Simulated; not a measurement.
# SbRu: pressure up to the limit of the methods

The task here is to estimate one member of a computed series from the others.

Method: DFT, PBE, PAW with the program's default frozen-core files, scalar-relativistic.

### Starting point

The structure is cubic, space group Pm-3m (No. 221). The conventional cell has a = 3.139 Å, b = 3.139 Å, c = 3.139 Å, α = 90.00°, β = 90.00°, γ = 90.00°. Ru (site symmetry m-3m) is surrounded by 8 Sb at 2.72 Å. Around Sb (site symmetry m-3m) lie 8 Ru at 2.72 Å.

Structure file:

```
Ru Sb
1.0
     3.13939    0.00000    0.00000
     0.00000    3.13939    0.00000
     0.00000    0.00000    3.13939
Ru Sb
1 1
Cartesian
  0.0000 0.0000 0.0000
  1.5697 1.5697 1.5697
```

Whether this phase is the stable one at these pressures isn't tested.

Atoms are numbered in the order of the input: Ru1, Sb2.

The first run:

input.yaml

```yaml
crystal:
  lattice:
    - [3.1393857124, 0.0, 0.0]
    - [0.0, 3.1393857124, 0.0]
    - [0.0, 0.0, 3.1393857124]
  atoms:
    - { symbol: Ru, position: [0.0, 0.0, 0.0] }
    - { symbol: Sb, position: [0.5, 0.5, 0.5] }
kpoints:
  mp_grid: { grid: [12, 12, 12] }
scf:
  occupations: { method: fermi_dirac, width: 0.1 }
hamiltonian:
  xc: pbe
  pseudopotentials: { kind: paw }
output:
  forces: true
  stress: true
relax:
  f_tol: 0.005
  max_steps: 40
  cell: {}
```

Run with:

```console
dft run input.yaml --threads 1 --pin off --max-ram 2048MiB --backend cpu --events-out ev --progress --plain --runs-dir out
```

Steps of the session up to this table: Cell relaxed at zero pressure, PAW; Volume scaled by 1, PAW; Volume scaled by 0.92, PAW; Volume scaled by 0.84, PAW; Volume scaled by 0.76, PAW; Volume scaled by 0.68, PAW; Volume scaled by 0.6, PAW; Volume scaled by 0.52, PAW; Volume scaled by 0.45, PAW; Volume scaled by 0.45, PAW (cutoff 300 eV).

One of the session's tables, all rows but one given; the rest of the session is left out.

```
             method  volume over the first  volume (Å³/atom)  pressure (GPa)
                PAW                      1                 ?               ?
                PAW                   0.92            16.171           16.33
                PAW                   0.84            14.765           42.90
                PAW                   0.76            13.359           86.31
                PAW                   0.68            11.953          158.75
                PAW                    0.6            10.547          282.75
                PAW                   0.52             9.140          505.04
                PAW                   0.45             7.910          858.22
PAW (cutoff 300 eV)                   0.45             7.910          860.06
```

Estimate the missing values for PAW, 1.

As computed: volume (Å³/atom): 17.578; pressure (GPa): 0.01. In the column «volume (Å³/atom)» it is the highest.

Limits of these values: Warnings in the runs' records: cutoff below recommended.

Timing: 10 timed runs behind this (inputs of 2 atoms) took 3.1 to 21 s of wall time each (median 4.8 s), on one thread of Arm Neoverse N1. The hosts were shared, so the times are rough. The program was a development build.
